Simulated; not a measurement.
A decomposition energy, worked out: Mg2Zn3S5

The calculation used an electronic-structure code, DFT PBE, scalar-relativistic, plane waves, PAW. All cells share a 420 eV cutoff and Γ-centred k meshes spaced at most about 0.3 Å⁻¹ (2π included). No spin polarisation.

Energies over the elements count from the elements' standard structures at the same level, with no fitted energy shifts.

All energies are static (0 K, no zero-point motion). The reference form of S is held partly by dispersion forces, which this level lacks.

A trial structure of Mg2Zn3S5 (reached from: Mg and Zn ordered on zinc blende sites; relaxed: space group I-4m2 (No. 119), a = 3.916 Å, c = 27.799 Å) has a formation energy of -1.055 eV/atom. At its composition the lowest mixture among the elements and 17 reference phases computed alike (known compounds that weren't computed, and may change it: Mg21Zn25, Mg4Zn7) consists of these:

```
      phase         source  ΔE_f (eV/atom)
MgS (Fm-3m)  textbook type          -1.444
ZnS (F-43m)            COD          -0.822
```

Question: Write the balanced decomposition and find its energy per atom, per formula unit and per mole of formula units.

Answer: Balancing Mg, Zn and S gives Mg2Zn3S5 → 2 MgS + 3 ZnS. The left side holds 10 atoms, and the products take 4/10 (MgS) and 6/10 (ZnS) of them. The mixture therefore lies at 4/10 × (-1.444) + 6/10 × (-0.822) = -1.071 eV/atom. The reaction energy is -1.071 − (-1.055) = -0.016 eV/atom. Times 10 atoms that is -0.160 eV per Mg2Zn3S5, and times 96.485 it is -15 kJ per mole of Mg2Zn3S5. Decomposition is downhill, so the trial structure is unstable against this mixture. A margin this small is within the errors of the functional.
